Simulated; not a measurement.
## O-17 NMR of the central transition in BaSeO₄

Cell: a diffraction structure from the COD whose atoms were relaxed with PBE, the cell held.

Space group Pnma (No. 62); a = 8.9930, b = 5.6750, c = 7.3490 Å.

| site | Wyckoff | site symmetry | x | y | z |
| --- | --- | --- | --- | --- | --- |
| Ba | 4c | .m. | 0.1813 | 0.2500 | 0.1591 |
| Se | 4c | .m. | 0.0653 | 0.2500 | 0.6849 |
| O9 | 4c | .m. | 0.9000 | 0.2500 | 0.5870 |
| O13 | 4c | .m. | 0.2060 | 0.2500 | 0.5384 |
| O17 | 8d | 1 | 0.0809 | 0.0127 | 0.8182 |

One atom of each set is listed.

The numbers come from a DFT calculation (r2SCAN, plane waves and PAW, scalar-relativistic, 500 eV cutoff, Γ-centred 3×4×3 k-points, Fermi–Dirac smearing 0.02 eV).

O-17 has I = 5/2 and Q = -25.58 mb (Pyykkö 2018); at 35.2 T its Larmor frequency is ν₀ = 203.3 MHz. Only the quadrupole interaction is simulated: positions count from each site's isotropic chemical shift, and J coupling is left out, as are shift anisotropy and dipolar coupling, which fast spinning averages.

Problem. What does the O-17 spectrum (fast magic-angle spinning) show for each site?

Solution. 

| site | first shell | C_Q (MHz) | η | P_Q (MHz) | δ_QIS (ppm) | breadth (kHz) |
| --- | --- | --- | --- | --- | --- | --- |
| O9 | 1 Se at 1.65 Å; also 1 Ba at 2.67 Å | -10.8 | 0.01 | 10.8 | -16.8 | 7.35 |
| O13 | 1 Se at 1.66 Å; also 3 Ba at 2.80–3.14 Å | -10.9 | 0.01 | 10.9 | -17.2 | 7.53 |
| O17 | 1 Se at 1.67 Å; also 3 Ba at 2.79–2.98 Å | -10.5 | 0.03 | 10.5 | -16.0 | 7.04 |

δ_QIS = −(ν_Q²/30ν₀²)[I(I+1) − 3/4](1 + η²/3) × 10⁶ ppm with ν_Q = 3|C_Q|/[2I(2I−1)]; it falls as 1/B₀² in ppm, and the breadth as 1/B₀ in kHz.

At O9, O13 and O17 V_zz points along its bond to Se (within 2°) in each case.

The largest force is 0.7 eV/Å, so the atoms aren't at the calculated equilibrium and relaxing them would move these values.

Hardware: 1 thread of Arm Neoverse V2 (aarch64; 8 cores open to the job, memory cap 3.0 GiB, no GPU), a shared host with a load of 0.4 a core. Wall time 97 s, CPU time 97 s, peak memory 1.6 GiB.
